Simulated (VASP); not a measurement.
Here is a VASP 6.6.1 calculation.

The input POSCAR:

```
MnS2
1.0
    0.0000000000      2.8521457500      2.8521457500
    2.8521457500      0.0000000000      2.8521457500
    2.8521457500      2.8521457500      0.0000000000
Mn S
1 2
Direct
    0.0000000000      0.0000000000      0.0000000000
    0.2500000000      0.2500000000      0.2500000000
    0.7500000000      0.7500000000      0.7500000000
```

Contents of INCAR.step1:

```
  PREC = Accurate
  ENCUT = 520
  EDIFF = 1E-5
  ISMEAR = -1
  SIGMA = 0.05
  LREAL = F
  LASPH = T
  NELM = 120
  ALGO = Normal
  ISIF = 2
  LWAVE = T
  LCHARG = F
  ISPIN = 2
  MAGMOM = 4 0 0
  LORBIT = 11
  LMAXMIX = 4
  GGA = PE
```

INCAR.step2

```
  PREC = Accurate
  ENCUT = 520
  EDIFF = 1E-7
  ISMEAR = -1
  SIGMA = 0.05
  LREAL = F
  LASPH = T
  NELM = 120
  ALGO = Normal
  ISIF = 2
  LWAVE = F
  LCHARG = F
  ISPIN = 2
  MAGMOM = 4 0 0
  LORBIT = 11
  LMAXMIX = 4
  GGA = PE
  LHFCALC = T
  AEXX = 0.5
  PRECFOCK = Fast
  HFRCUT = -1
  ISTART = 1
```

File KPOINTS:

```
Automatic mesh
0
Gamma
  4 4 4
```

Potentials or basis: VASP PAW PBE potentials, release 64 (Mn_pv, S).

Command:

```console
$ cat potpaw_PBE.64/Mn_pv/POTCAR potpaw_PBE.64/S/POTCAR > POTCAR
$ cp INCAR.step1 INCAR
$ mpirun -np 1 vasp_std > vasp.out
$ cp INCAR.step2 INCAR
$ mpirun -np 1 vasp_std > vasp.out
```

(1) What does it give for the site moments?

(2) Predict the band gap on the k mesh.

## Answers

(1) Mn +4.32; S -0.48 μB.

(2) none (metal or under the smearing width).

Caveat: the k mesh is coarse (spacing up to 0.48 Å⁻¹), so the values aren't converged, least of all with exact exchange; a cell with one magnetic atom can't hold antiferromagnetic order, which such compounds often take.

Timing: the PBE0(alpha) single point behind this (3 atoms in its input) needed 14 min of wall time on one MPI rank of Intel Xeon Platinum 8259CL (Skylake/Cascade Lake). The host was shared with other jobs.
